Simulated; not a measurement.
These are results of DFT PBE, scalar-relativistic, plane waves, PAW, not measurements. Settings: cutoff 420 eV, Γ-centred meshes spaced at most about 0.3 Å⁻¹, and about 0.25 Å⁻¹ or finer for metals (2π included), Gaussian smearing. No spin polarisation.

These are static total energies at zero pressure.

Question: Order these relaxed structures of La₄LuF₃ by energy, lowest first, with the energy over the lowest of them.
1.

```
La Lu F
1.0
     5.96473    0.00000    0.00000
    -2.98236    5.16561    0.00000
     0.00000    0.00000    7.52477
La Lu F
4 1 3
Cartesian
  0.0000 3.4437 5.7000
  2.9824 1.7219 5.7000
  2.9824 1.7219 1.8247
  0.0000 3.4437 1.8247
  0.0000 0.0000 0.0000
  2.9824 0.0000 3.7624
  -1.4912 2.5828 3.7624
  1.4912 2.5828 3.7624
```

2.

```
La Lu F
1.0
    -1.87563    1.87563   14.82014
     1.87563   -1.87563   14.82014
     1.87563    1.87563  -14.82014
La Lu F
4 1 3
Direct
  0.19177 0.19177 0.00000
  0.80823 0.80823 0.00000
  0.59077 0.59077 0.00000
  0.40923 0.40923 0.00000
  0.00000 0.00000 0.00000
  0.75000 0.25000 0.50000
  0.25000 0.75000 0.50000
  0.50000 0.50000 0.00000
```

3.

```
La Lu F
1.0
     3.89243    0.00000    0.00000
    -1.94621    3.37094    0.00000
     0.00000    0.00000   14.68153
La Lu F
4 1 3
Direct
  0.33333 0.66667 0.60209
  0.66667 0.33333 0.39791
  0.33333 0.66667 0.19306
  0.66667 0.33333 0.80694
  0.00000 0.00000 0.00000
  0.00000 0.00000 0.69212
  0.00000 0.00000 0.50000
  0.00000 0.00000 0.30788
```

Answer: 3 (0 meV/atom), 2 (11 meV/atom), 1 (133 meV/atom). Forms: cell 3 P-3m1; cell 2 I4/mmm; cell 1 P6/mmm. Counting F atoms around La and Lu (those within 1.25 times the shortest such distance or 1.15 times the sum of covalent radii; the shortest distance is added where it is long for a bond; a slash parts the counts of unlike sites): cell 3 has La 3/6, Lu 2 from 4.5 Å; cell 2 has La 1/4, Lu 4; cell 1 has La 3, Lu 12 from 4.8 Å. All come from invented guesses. The lowest form computed isn't among them: it has space group P3m1 (No. 156), 27.9 Å³/atom and lies 5 meV/atom below the best shown.

The k mesh leaves some 4 meV/atom of noise in the energy of each metallic cell. Cells relaxed within their symmetry can be saddle points. Some candidate types were left out of the draw beforehand, so a known form may be missing.
